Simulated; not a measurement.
What strain does to BiTeBr (Janus 1T monolayer)

A free-standing Janus 1T monolayer of BiTeBr, relaxed with r2SCAN. In-plane lattice: a = 4.321 Å, b = 4.321 Å, γ = 120.0°; thickness between the outer nuclei 3.55 Å. Bi is surrounded by 3 Te at 3.04 Å and 3 Br at 3.08 Å; Te is surrounded by 3 Bi at 3.04 Å; Br is surrounded by 3 Bi at 3.08 Å.

The axes x, y and z are those of this cell:
```yaml
crystal:
  lattice:
    - [4.32067, 0.00000, 0.00000]
    - [-2.16033, 3.74181, 0.00000]
    - [0.00000, 0.00000, 30.52733]
  atoms:
    - { symbol: Bi, position: [0.00000, 0.00000, 0.29565] }
    - { symbol: Te, position: [0.33333, 0.66667, 0.35248] }
    - { symbol: Br, position: [0.66667, 0.33333, 0.23632] }
```
Periodic in the plane only; c spans the vacuum.

Unstrained: With PBE the valence top lies at Γ–K (0.30 of the way from Γ) and the conduction bottom at Γ, 1.615 eV higher; the smallest vertical gap, at Γ, is 1.858 eV. With r2SCAN the valence top lies at Γ–K (0.30 of the way from Γ) and the conduction bottom at Γ, 1.925 eV higher; the smallest vertical gap, at Γ, is 2.234 eV. The HSE06 gap is indirect, 2.206 eV (Γ–K (0.30 of the way from Γ) to Γ), below the direct gap of 2.518 eV at Γ. Meshes: PBE 12×12×1, r2SCAN 12×12×1, HSE06 6×6×1. Strains are changes of length per length, and xy shears are angles. After each strain the atoms were relaxed again with r2SCAN within the symmetry that the strain leaves, so tilts or polar shifts that break it weren't tested; points keep the names that they have in the unstrained zone. Spin-unpolarised throughout. Whether this structure exists isn't addressed.

Changes of the least gap in eV (an overlap counts as a negative gap):
```json
{"strain": "xy shear, engineering strain (angle) +2.5 %", "area change (%)": "0.0", "space group": "–", "PBE": "-0.025", "r2SCAN": "-0.028", "HSE06": "-0.027", "energy rise, r2SCAN (meV/atom)": "1.2"}
{"strain": "uniaxial -3.0 % along x", "area change (%)": "-3.0", "space group": "–", "PBE": "+0.088", "r2SCAN": "+0.097", "HSE06": "+0.091", "energy rise, r2SCAN (meV/atom)": "4.8"}
{"strain": "in-plane biaxial -0.5 %", "area change (%)": "-1.0", "space group": "–", "PBE": "+0.040", "r2SCAN": "+0.045", "HSE06": "+0.042", "energy rise, r2SCAN (meV/atom)": "0.3"}
{"strain": "uniaxial -0.5 % along y", "area change (%)": "-0.5", "space group": "–", "PBE": "+0.017", "r2SCAN": "+0.019", "HSE06": "+0.017", "energy rise, r2SCAN (meV/atom)": "0.1"}
```

Xy shear, engineering strain (angle) +2.5 %. HSE06: the gap goes from 2.206 to 2.179 eV (-0.027 eV); the edges go from Γ–K (0.30) → Γ to Γ–K (0.33) → Γ. Stress change with r2SCAN, compression positive: xx -0.01, yy +0.01, xy -0.29 N/m.

Uniaxial -3.0 % along x, other directions held. HSE06: the gap goes from 2.206 to 2.297 eV (+0.091 eV); the edges go from Γ–K (0.30) → Γ to Γ–K (0.31) → Γ. Stress change with r2SCAN, compression positive: xx +1.00, yy +0.25 N/m.

In-plane biaxial -0.5 %. HSE06: the gap goes from 2.206 to 2.248 eV (+0.042 eV). Stress change with r2SCAN, compression positive: xx +0.20, yy +0.20 N/m. For HSE06, dE_g/d ln A = -4.2 eV over this step.

Uniaxial -0.5 % along y, other directions held. HSE06: the gap goes from 2.206 to 2.223 eV (+0.017 eV); the edges go from Γ–K (0.30) → Γ to (0.203, -0.104, 0) → Γ. Stress change with r2SCAN, compression positive: xx +0.04, yy +0.16 N/m.

Spin-orbit coupling is left out; in compounds of Pb, Bi, Tl or Hg it can lower a gap by up to about 1 eV, split its edges or invert the bands.

Where an edge lies off the special points, it is a point of the mesh or the k point where a search put PBE's edge or least direct gap, reused for the other functionals, whose own edges may lie a little apart.

Coordinates of k points refer to the reciprocal vectors of the primitive cell of the runs.

The meshes of the hybrids are coarse, so their gaps aren't converged to the digits shown.

For some runs the program warns that the potential is rough where the density is thin, which bears on empty states near the vacuum.

Wall-clock times with 3 atoms in the input: PBE single point (5 runs), 7.4 to 26 s each; r2SCAN single point (5 runs), 16 to 55 s each; HSE06 single point (5 runs), 3 to 6.1 min each. They ran on 4 threads of Arm Neoverse V2. Launch command: `dft run input.yaml --threads 4 --pin off --max-ram 5529MiB --backend cpu --events-out ev --progress --plain --runs-dir out`. This isn't a like-for-like benchmark. The hosts were shared with other jobs. The program was a development build.
